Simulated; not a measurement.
ThS2 (cotunnite structure)

Computed with an electronic-structure code (plane waves, PAW, 500 eV cutoff): r²SCAN, scalar-relativistic, no spin polarisation, 4×6×4 k-mesh, Gaussian smearing of 0.05 eV; PAW files: the program's generated set soft_2.

```
Th S
1.0
     7.28873    0.00000    0.00000
     0.00000    4.30990    0.00000
     0.00000    0.00000    8.64635
Th S
4 8
Direct
  0.75011 0.25000 0.61629
  0.25011 0.25000 0.88371
  0.24989 0.75000 0.38371
  0.74989 0.75000 0.11629
  0.63945 0.25000 0.92872
  0.13945 0.25000 0.57128
  0.36055 0.75000 0.07128
  0.86055 0.75000 0.42872
  0.52726 0.25000 0.33542
  0.02726 0.25000 0.16458
  0.47274 0.75000 0.66458
  0.97274 0.75000 0.83542
```

The start was a prototype's sites filled with these elements; the Crystallography Open Database holds the compound in this structure.

The cell has space group Pnma (read at 0.01 Å). In it the stress is 0.01, 0.02, 0.02, 0.00, 0.00, 0.00 GPa and the largest force component 0.007 eV/Å. Each change below starts from this cell, without further relaxation. Stress is in GPa, positive in compression, in the order xx, yy, zz, yz, xz, xy; energies are counted from the cell above.

Task: One atom was moved along a Cartesian axis, and these forces appeared. Which atom, and about how far?
| atom | Fx (eV/Å) | Fy | Fz |
| --- | --- | --- | --- |
| Th1 | 0.173 | 0.000 | 0.001 |
| Th2 | -0.110 | 0.000 | -0.043 |
| Th3 | -0.765 | 0.000 | 0.186 |
| Th4 | 0.262 | 0.000 | -0.010 |
| S5 | -0.026 | 0.000 | 0.005 |
| S6 | 0.085 | 0.000 | -0.057 |
| S7 | 0.066 | 0.000 | -0.053 |
| S8 | 0.150 | 0.000 | -0.021 |
| S9 | 0.083 | 0.000 | -0.048 |
| S10 | -0.011 | 0.000 | -0.042 |
| S11 | 0.096 | 0.000 | 0.083 |
| S12 | -0.004 | 0.000 | 0.000 |

Result: Atom 3 (Th) is moved by 0.08 Å along x; the energy changes by 30.8 meV per cell.

Task: What stress follows from an engineering strain of 1 % in yz, atoms carried along?

Result: 0.02, 0.04, 0.03, -0.55, 0.00, 0.00 GPa; the energy changes by 4.7 meV per cell. The gap on the mesh goes from 1.42 eV to 1.40 eV.
| atom | Fx (eV/Å) | Fy | Fz |
| --- | --- | --- | --- |
| Th1 | -0.003 | -0.071 | 0.006 |
| Th2 | -0.003 | 0.071 | -0.006 |
| Th3 | 0.003 | 0.071 | -0.006 |
| Th4 | 0.003 | -0.071 | 0.006 |
| S5 | -0.001 | 0.057 | -0.002 |
| S6 | -0.001 | -0.057 | 0.002 |
| S7 | 0.001 | -0.057 | 0.002 |
| S8 | 0.001 | 0.057 | -0.002 |
| S9 | 0.001 | 0.029 | -0.007 |
| S10 | 0.001 | -0.029 | 0.007 |
| S11 | -0.001 | -0.029 | 0.007 |
| S12 | -0.001 | 0.029 | -0.007 |
The change of the stress over the strain gives a clamped-atom stiffness of about 55 GPa for this component.
In a harmonic crystal the energy would rise by V(½Cε² − σ₀ε), with σ₀ the stress of the unstrained cell, = 4.7 meV, which matches.

Task: All atoms and the cell are disturbed at random:
```xyz
12
Lattice="7.2249 -0.0211 -0.1153 -0.0125 4.3312 0.0293 -0.1368 0.0587 8.5446" Properties=species:S:1:pos:R:3 pbc="T T T"
Th    5.2150    1.2449    5.1903
Th    1.7097    1.1681    7.4885
Th    1.6492    3.2316    3.0455
Th    5.5797    3.1933    1.0281
S     4.2307    1.2168    7.7534
S     1.2037    1.1231    4.8565
S     2.4924    3.2161    0.6783
S     6.1869    3.1474    3.6722
S     3.7534    1.1800    3.0791
S     0.3031    1.2577    1.2124
S     3.4245    3.1612    5.7862
S     6.7053    3.0722    6.9609
```
Give the energy change, the stress and the forces.

Result: 3268.9 meV per cell; stress 8.49, 2.74, 8.88, -1.41, 0.28, 0.32 GPa. The gap on the mesh goes from 1.42 eV to 0.87 eV.
| atom | Fx (eV/Å) | Fy | Fz |
| --- | --- | --- | --- |
| Th1 | 1.489 | -1.946 | 1.919 |
| Th2 | -1.401 | -0.295 | -1.095 |
| Th3 | 0.995 | 0.353 | 3.925 |
| Th4 | -2.491 | 0.283 | -1.747 |
| S5 | 3.033 | -0.786 | 2.635 |
| S6 | -1.439 | -0.561 | -0.794 |
| S7 | 1.584 | 0.616 | -1.970 |
| S8 | 0.502 | 1.718 | -1.218 |
| S9 | -0.816 | -0.387 | -3.003 |
| S10 | -1.180 | -1.203 | 1.585 |
| S11 | -1.034 | 1.229 | -0.877 |
| S12 | 0.759 | 0.981 | 0.638 |

Kohn–Sham gaps of semilocal functionals lie under measured ones, often by a third or more. For elements this heavy, spin–orbit coupling would shift levels and gaps; it isn't included here.

Run times: 4 timed runs behind this (r2SCAN single point; inputs of 12 atoms) needed 11 to 34 s of wall time each, on 8 threads (processor not recorded). The program was a development build.
